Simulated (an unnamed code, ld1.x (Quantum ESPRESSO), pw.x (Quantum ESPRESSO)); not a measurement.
**phosphorus (P): does the TM potential hold in the solid?**

ld1.x (Quantum ESPRESSO) 7.5 input, shortened:

```
&input
   title='P', zed=15., rel=1, dft='PBESOL', iswitch=3,
   config='[Ne] 3s2 3p2.5 3d-2'
 /
 &inputp
   pseudotype=2, tm=.true., lloc=-1, rcloc=1.80,
   nlcc=.false.
 /
3
3S  1  0   2.00   0.00  1.40  1.40  0.0
3P  2  1   2.50   0.00  2.00  2.00  0.0
3D  3  2  -2.00   0.50  1.50  1.50  0.0
 &test
   configts(1)='3s2 3p2.5'
 /
```

Crystal test: sc P in pw.x 7.5, no spin, 13³ k-points, Fermi–Dirac smearing 0.01 Ry, cutoffs 60/240 Ry. The reference is all-electron LAPW (unnamed code) with the same functional, mesh and smearing; V0 and B0 come from Birch–Murnaghan fits to the pressures at five volumes. Errors are pseudo minus all-electron; Δ is the rms difference of the E(V) curves that follow from these fits, minima aligned, over ±6 % about the mean V0. Mesh and smearing are coarse, so the numbers serve the comparison and aren't converged zero-temperature values; the lattice is a test structure that the element need not adopt.

```tsv
V (Å³/atom)	P all-electron (GPa)	P pseudo (GPa)
13.496	7.35	6.90
13.851	3.64	3.18
14.206	0.21	-0.24
14.561	-2.83	-3.23
14.916	-5.44	-5.79
```

All-electron: a0 = 2.423 Å (V0 = 14.23 Å³/atom), B0 = 126.4 GPa.

Pseudopotential: mean pressure error (GPa): -0.42; a0 (Å): 2.420; a0 error (%): -0.12; B0 error (%): +0.4; Δ (meV/atom): 1.3.

At the middle volume, how do free energy and pressure move when the wave cutoff is lowered (ecutrho kept at four times it)?

```
cutoff (Ry)  shift of F (meV/atom)  shift of P (GPa)
         27                 +134.3             -0.36
         36                  +65.9             -1.73
         48                   +7.7             -0.57
```

The 8 pw.x runs together took about 86 s on one core of a shared server CPU.
